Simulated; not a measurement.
An input:

```yaml
crystal:
  lattice:
    - [4.6250905688, 0.0, 0.0]
    - [0.0, 4.6250905688, 0.0]
    - [0.0, 0.0, 4.6250905688]
  atoms:
    - { symbol: Rb, position: [0.0, 0.0, 0.0] }
hamiltonian:
  xc: pbe
  pseudopotentials:
    kind: paw_fr
    paw:
      Rb: "pseudopotentials/Rb.paw"
basis:
  ecutwfc: 420
  fft_grid_basis: typed
kpoints:
  mp_grid: { grid: [7, 7, 7], shift: [0, 0, 0] }
magnetization:
  noncollinear: true
  spin_orbit: true
scf:
  occupations: { method: fermi_dirac, width: 0.1 }
```

Output

```
Engine: dft, x86_64-unknown-linux-gnu
Pseudopotentials: kind: paw_fr
Pseudopotential: Rb, paw_fr, valence charge 9, recommended cutoff 420 eV (normal) 
Functional definition: PBE
  parameter kappa = 0.804
  parameter beta = 0.06672455060314922
  exchange = pbe_x(kappa = kappa, mu = beta*pi^2/3)
  correlation = pbe_c(beta = beta)
non-collinear run that drives no moment, with spin-orbit: no starting moment large enough to seed its density (crystal.atoms[].spin), no starting occupations that ask for one, no magnetisation constraint and no magnetic field, so the semilocal B_xc is pinned to zero
Crystal: 1 atoms, lattice volume = 98.937 Å³
Basis set: ecut = 420 eV, 1935 PW (Γ)
Bands: 18, of which v1, the nominal top of the filled ones, is band 9 counted from 1 (8 counted from 0)
Symmetry: 48 space group operations + 48 with time reversal
Magnetic group: BNS 221.93 (UNI 1595), of the structure as read, at distance tolerance 4.6e-5 Å
k-points: 20 of 343
Projection manifold: j_resolved (fully-relativistic pseudo-atomic orbitals)
Non-local potential: Rb, projectors of the file, l = 0: 3, l = 1: 4, l = 2: 4
PAW form: soft (Blöchl's): semilocal exchange-correlation on the pseudo side does not see the compensation charge
PAW one-centre angular grid: Rb, 110 points (default); XC on 64 Gauss nodes
Initial density: superposition of atomic densities (chi_scale 0.1, normalization cell)
Initial wavefunctions: pseudopotential atomic-orbital guess
Functional: x = pbe(κ = 0.804, μ = 0.2195149727645171), c = pbe(β = 0.06672455060314922)
SCF iter   1: F=—  HF=-3267.789057 eV  |F-HF|=—  |Δ(HF+E_count)|=         —  Δρ=2.68e-3  dr2=2.54e-2  dr2_m=0.00e0 (ungated)  ethr=3.10e-3  |M|=0.00e0 ∫|m|=0.00e0 μB  |m|>n=0.0e0 m-floor=0.0e0 τ_xc=0.0e0  β_m=0.30  ⟨swp⟩=8.3  Hψ=1140  notcnv=0
SCF iter   2: F=—  HF=-3267.786627 eV  |F-HF|=—  |Δ(HF+E_count)|=   2.43e-3  Δρ=2.09e-3  dr2=1.76e-2  dr2_m=0.00e0 (ungated)  ethr=2.83e-4  |M|=0.00e0 ∫|m|=0.00e0 μB  |m|>n=0.0e0 m-floor=0.0e0 τ_xc=0.0e0  β_m=0.46  ⟨swp⟩=1.2  Hψ=267  notcnv=0
SCF iter   3: F=—  HF=-3267.782749 eV  |F-HF|=—  |Δ(HF+E_count)|=   3.88e-3  Δρ=7.61e-4  dr2=2.52e-3  dr2_m=0.00e0 (ungated)  ethr=1.95e-4  |M|=0.00e0 ∫|m|=0.00e0 μB  |m|>n=0.0e0 m-floor=0.0e0 τ_xc=0.0e0  β_m=0.82  ⟨swp⟩=2.0  Hψ=239  notcnv=0
SCF iter   4: F=—  HF=-3267.782410 eV  |F-HF|=—  |Δ(HF+E_count)|=   3.39e-4  Δρ=2.92e-4  dr2=7.08e-5  dr2_m=0.00e0 (ungated)  ethr=2.79e-5  |M|=0.00e0 ∫|m|=0.00e0 μB  |m|>n=0.0e0 m-floor=0.0e0 τ_xc=0.0e0  β_m=0.73  ⟨swp⟩=2.5  Hψ=249  notcnv=0
SCF iter   5: F=—  HF=-3267.782431 eV  |F-HF|=—  |Δ(HF+E_count)|=   2.11e-5  Δρ=1.66e-5  dr2=1.20e-7  dr2_m=0.00e0 (ungated)  ethr=7.86e-7  |M|=0.00e0 ∫|m|=0.00e0 μB  |m|>n=0.0e0 m-floor=0.0e0 τ_xc=0.0e0  β_m=0.82  ⟨swp⟩=3.0  Hψ=270  notcnv=0
SCF iter   6: F=-3267.782431 eV  HF=-3267.782431 eV  |F-HF|=5.80e-10  |Δ(HF+E_count)|=   1.29e-8  Δρ=1.29e-6  dr2=8.13e-10  dr2_m=0.00e0 (ungated)  ethr=1.11e-9  |M|=0.00e0 ∫|m|=0.00e0 μB  |m|>n=0.0e0 m-floor=0.0e0 τ_xc=0.0e0  ⟨swp⟩=2.5  Hψ=366  notcnv=0
SCF 1 converged in 6 iterations: F = -3267.782431 eV  dr2 = 8.13e-10
SCF converged after 6 iterations
Magnetization: |M| = 0.0000 μB,  M = (+0.0000, +0.0000, +0.0000) μB
Absolute magnetization: 0.0000 μB (∫|m|)
  site 0: m = (+0.0000, +0.0000, +0.0000) μB, |m| = 0.0000 μB  (R = 1.91 Å)
Free energy (F): -3267.782431 eV
Harris-Foulkes:  -3267.782431 eV  (|F-HF|=5.80e-10)
Internal energy: -3267.754897 eV  (E = F + TS)
E sigma→0 (E₀):  -3267.768664 eV
Entropy (-TS):   -0.027534 eV (-27.534 meV/atom)
Fermi energy:    1.624887 eV
--- Per-component energies (eV) ---
  E_band       = -123.173114
  E_kinetic    = 190.579168
  E_local      = -737.773805  (includes V_loc(G=0)·N_el)
  E_nonlocal   = 173.672827
  E_hartree    = 211.188657
  E_xc         = -129.122505
  E_vxc        = -134.988279  (∫ρ·V_xc dr)
  E_paw        = -2618.539508  (= ΣΔE_a)
  E_vpaw       = -37.039916  (= ΣTr[D̂ρ^β])
  E_aug_tail   = -0.000001  (compensation charges beyond the density's cutoff)
  E_ewald      = -357.759730
  E_smearing   = -0.027534  (= −TS)
  E_closure    = 0.000000  (closes the sum)
  Σ components = -3267.782431   (vs F -3267.782431, Δ=0.00e0)
```

The run behind this took 4 s on one thread (processor not recorded). The program was a development build.
